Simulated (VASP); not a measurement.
**YN in VASP: one cell, several levels of theory**

What does VASP give for YN built on the rocksalt prototype, under -3.0 % biaxial strain in the (111) plane, free along [111], the cell held fixed? Runs: PBE, r2SCAN. The results are then set beside those of the unnamed code for the same cell.

The runs shown are made with VASP 6.6.1. PAW datasets, plane waves. Calculated at 0 K for a non-magnetic cell.

**1. The cell**

The cell comes from an earlier relaxation with r2SCAN in another program, then strained, with the atoms relaxed again.

Space group R-3m (No. 166), trigonal; a = 3.358 Å, c = 8.603 Å in the conventional setting, 14.00 Å³ an atom. Near Y stand 6 N at 2.41 Å; near N stand 6 Y at 2.41 Å.

As a file:

```cif
data_structure
_symmetry_space_group_name_H-M 'R-3m:H'
_symmetry_Int_Tables_number 166
_cell_length_a 3.3582
_cell_length_b 3.3582
_cell_length_c 8.6026
_cell_angle_alpha 90.000
_cell_angle_beta 90.000
_cell_angle_gamma 120.000
_cell_volume 84.02
loop_
_atom_site_label
_atom_site_type_symbol
_atom_site_symmetry_multiplicity
_atom_site_Wyckoff_symbol
_atom_site_fract_x
_atom_site_fract_y
_atom_site_fract_z
_atom_site_occupancy
Y1 Y 3 a 0.00000 0.00000 0.00000 1
N1 N 3 b 0.66667 0.33333 0.83333 1
```

**2. PBE**

Contents of INCAR:

```
ENCUT = 520.000000
SIGMA = 0.020000
EDIFF = 1.00e-07
GGA = PE
PREC = Accurate
IBRION = -1
ISIF = 2
ISMEAR = -1
NBANDS = 15
NELM = 120
NSW = 0
LASPH = .TRUE.
LCHARG = .FALSE.
LWAVE = .FALSE.
LREAL = .FALSE.
```

Contents of KPOINTS:

```
KPOINTS created by Atomic Simulation Environment
0
Gamma
10 10 10
0 0 0
```

Contents of KPOINTS_OPT:

```
special points
7
Reciprocal
0.0000000000 0.0000000000 0.0000000000 1
0.5000000000 0.0000000000 0.5000000000 1
0.6250000000 0.2500000000 0.6250000000 1
0.3750000000 0.3750000000 0.7500000000 1
0.5000000000 0.5000000000 0.5000000000 1
0.5000000000 0.2500000000 0.7500000000 1
0.0000000000 0.5000000000 0.5000000000 1
```

Contents of POSCAR:

```
Y  N
 1.0000000000000000
     0.0725075393000000    2.4471142377000001    2.4471142377000001
     2.4471142377000001    0.0725075393000000    2.4471142377000001
     2.4471142377000001    2.4471142377000001    0.0725075393000000
 Y   N
   1   1
Cartesian
  0.0000000000000000  0.0000000000000000  0.0000000000000000
  2.4833680073500002  2.4833680073500002  2.4833680073500002
```

The run uses the recommended PBE PAW datasets (16 valence electrons a neutral cell).

Launch:

```sh
mpirun -np 1 vasp_std
```

**3. Single point with r2SCAN**

INCAR, as its differences from that of step 2:

```diff
@@ -3,3 +3,4 @@
 EDIFF = 1.00e-07
-GGA = PE
+ALGO = Normal
+METAGGA = R2SCAN
 PREC = Accurate
```

KPOINTS is that of step 2.

KPOINTS_OPT is that of step 2.

POSCAR is that of step 2.

Q: Predict the outcome of this session. Wanted: for each run, gap; pressure; the unnamed code: gap; the unnamed code: pressure.

As calculated:

| level | gap (eV) | pressure (GPa) | unnamed code: gap (eV) | unnamed code: pressure (GPa) |
| --- | --- | --- | --- | --- |
| PBE | 0.03 | 9.05 | 0.03 | 9.26 |
| r2SCAN | 0.42 | 8.61 | 0.41 | 8.54 |

The gap spans 0.03 eV (PBE) to 0.42 eV (r2SCAN). The two programs agree on the gap within 0.02 eV, far less than the spread between functionals. The two codes have different PAW datasets and cutoffs.

Wall times with 2 atoms in the input: PBE single point, 65 s; r2SCAN single point, 3.7 min. They ran on one MPI rank of Intel Xeon Platinum 8488C. Each time covers all that its run computed. The hosts were shared with other jobs, which can slow a run.
